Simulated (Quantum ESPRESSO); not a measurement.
## AlCl2: zone-centre phonons under several settings

```xyz
3
Lattice="3.6291 -1.7746 0.0000 3.6291 1.7746 0.0000 -0.7044 0.0000 6.2664" Properties=species:S:1:pos:R:3 pbc="T T T"
Al    0.0000    0.0000    0.0000
Cl    4.5229    0.0000    1.4615
Cl    2.0309    0.0000    4.8049
```

The cell was built by a generator and needn't be a form met in nature.

All runs used Quantum ESPRESSO 7.5; k mesh 4 × 4 × 2, shifted; relaxed cell; no spin polarisation; cutoff 612 eV; occupations fermi-dirac, width 0.05 eV.

| level | potentials | volume (Å³/atom) | lowest optical mode without the field (cm⁻¹) | highest optical mode without the field (cm⁻¹) |
| --- | --- | --- | --- | --- |
| LDA | GBRV 1.5 LDA | 21.97 | 94 | 293 |
| PBE | GBRV 1.5 PBE | ? | ? | ? |
| PW91 | GBRV 1.5 PBE | 29.35 | 107i | 266 |
| vdW-DF-cx | GBRV 1.5 PBE | 23.90 | 93i | 263 |

Question: What stands in the row left open?

Answer: Volume 28.73 Å³/atom; lowest optical mode without the field 106i cm⁻¹; highest optical mode without the field 266 cm⁻¹.

Values marked i are imaginary: the cell is unstable against those modes at that level, or the meshes are too thin.

Caveats: all runs use coarse meshes; the mesh is thin for the phonons of a metal; an odd number of electrons without spin polarisation forces a metal; a magnetic or distorted state may lie lower; the layers were relaxed without a dispersion term, so their spacing and the soft interlayer modes are unreliable (some runs); some modes are imaginary (some runs); this functional lacks dispersion, which binds the layers, so the pressure and a relaxed spacing across them are unreliable (some runs); the potentials were made for another functional, which shifts forces and pressure (some runs).

For the row left open. Caveat: the k mesh is coarse (spacing up to 0.50 Å⁻¹), so the values aren't converged; the mesh is thin for the phonons of a metal; some modes are imaginary; the layers were relaxed without a dispersion term, so their spacing and the soft interlayer modes are unreliable; this functional lacks dispersion, which binds the layers, so the pressure and a relaxed spacing across them are unreliable; an odd number of electrons without spin polarisation forces a metal; a magnetic or distorted state may lie lower.

Wall-clock times: PBE phonon run, 3.1 min; LDA phonon run, 3.2 min; PW91 phonon run, 3.2 min; vdW-DF-cx phonon run, 6.7 min. They ran on 4 MPI ranks of AMD EPYC 7R43 (Zen 3). This isn't a like-for-like benchmark. The hosts were shared with other jobs, which can slow a run.
